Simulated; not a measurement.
# Notes on AlAgS2

```
Ag S Al
1.0
     0.00000    5.77947    0.00000
     5.77947    0.00000    0.00000
     2.88974    2.88974   -5.21569
Ag S Al
2 4 2
Direct
  0.00000 0.00000 0.00000
  0.75000 0.25000 0.50000
  0.37500 0.39500 0.75000
  0.60500 0.12500 0.25000
  0.87500 0.85500 0.75000
  0.14500 0.62500 0.25000
  0.50000 0.50000 0.00000
  0.25000 0.75000 0.50000
```

Level: PBE, no spin polarisation; 420 eV; 5×5×5 Γ-centred mesh; fermi-dirac occupations (width 0.0702 eV); the program, fixed geometry.

- Charges: Bader charges in e: Al +2.19, Ag +0.39, S -1.29. In the mean Al gives up most and S takes most.
- Formation energy: -0.72 eV an atom against the elements' usual phases (free molecules for gases, crystals otherwise, with no correction for O₂ or N₂), so it is bound against them; other compounds may still compete. Relaxing would lower it.
- Stress: The pressure is -1.3 GPa (compression positive), so with the atoms held at these fractions the cell would first shrink; the forces are large, so a full relaxation may end otherwise. The principal stresses -1.7, -1.7, -0.5 GPa differ, so its shape would change too.
- Forces: The largest is on S5 (and as large on other atoms): 1.28 eV/Å, components (-1.28, 0.00, 0.00). It makes 56° with the line to a nearest neighbour, Al7 at 2.36 Å.
- Electronic structure: The gap is 1.39 eV, direct at the points sampled.
- Band edges: Within 0.7 eV of the edges, the states project mainly on S p (60 %) and Ag d (33 %) below the gap and on Ag s (30 %), S s (28 %) and Al s (27 %) above it.

Origin: a known structure type with other elements, at an estimated volume, so it need not be a known compound.

The run behind this (8 atoms in its input) needed 1.8 min (wall time) on one thread (processor not recorded). The program was a development build.
